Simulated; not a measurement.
All numbers below come from DFT PBE, scalar-relativistic, plane waves, PAW. Cutoff 420 eV, Γ-centred meshes of about 0.25 Å⁻¹ or finer for metals and 0.3 Å⁻¹ for insulators (2π included), Gaussian smearing. No spin polarisation.

A search over trial structures of Rb2Ge gave this relaxed cell.

```
Rb Ge
1.0
     4.25375    0.00000    0.00000
     0.00000    9.41649    0.00000
     0.00000    0.00000    9.07698
Rb Ge
4 2
Direct
  0.75000 0.24596 0.25291
  0.25000 0.75404 0.74709
  0.25000 0.24596 0.74709
  0.75000 0.75404 0.25291
  0.75000 0.00000 0.92275
  0.25000 0.00000 0.07725
```

Wave vectors count in units of this cell's reciprocal vectors.

Question: Is this structure dynamically stable?

Answer: No. The phonons on a 2×1×1 q mesh of the computed 6-atom cell go imaginary, to 15i cm⁻¹ at q = (0.00, 0.00, 0.00). (Phonon run: 8×4×4 k mesh, Gaussian smearing of 0.10 eV.) With atoms moved at random and symmetry off, it falls by 25 meV/atom into P2_1/m (No. 11). Conventional cell: a = 7.470 Å, b = 4.255 Å, c = 10.087 Å, β = 102.5°. Around Rb on its first site lie 3 Ge at 3.67–3.78 Å, 2 Rb at 4.26 Å and 4 Rb at 4.55–4.61 Å; Rb on its second site is surrounded by 2 Ge at 3.57 Å, 1 Ge at 3.82 Å, 1 Ge at 4.16 Å, 4 Rb at 4.26–4.27 Å and 4 Rb at 4.55–4.61 Å; Ge is surrounded by 2 Ge at 2.58 Å and 6 Rb at 3.57–3.82 Å.

```
Rb Ge
1.0
     7.46955    0.00000    0.00000
     0.00000    4.25519    0.00000
    -2.19070    0.00000    9.84582
Rb Ge
4 2
Direct
  0.79251 0.75000 0.17255
  0.20749 0.25000 0.82744
  0.33512 0.25000 0.33402
  0.66488 0.75000 0.66598
  0.09931 0.75000 0.52373
  0.90069 0.25000 0.47627
```

Phonons of metals hang on the k mesh and the smearing.

Wall time of the runs, where recorded: PBE cell relaxation (2 runs, 6 atoms), 47 to 69 s each on 1 to 4 threads; PBE phonon run, 4.4 min on 3 threads. They ran on Intel Xeon Platinum 8375C (Ice Lake). Launch command of the longest: `dft run input.yaml --threads 3 --pin off --max-ram 7680MiB --backend cpu --events-out ev --progress --plain --runs-dir out`. The times give a sense of scale, and aren't a controlled comparison. The hosts were shared with other jobs. The program was a development build.
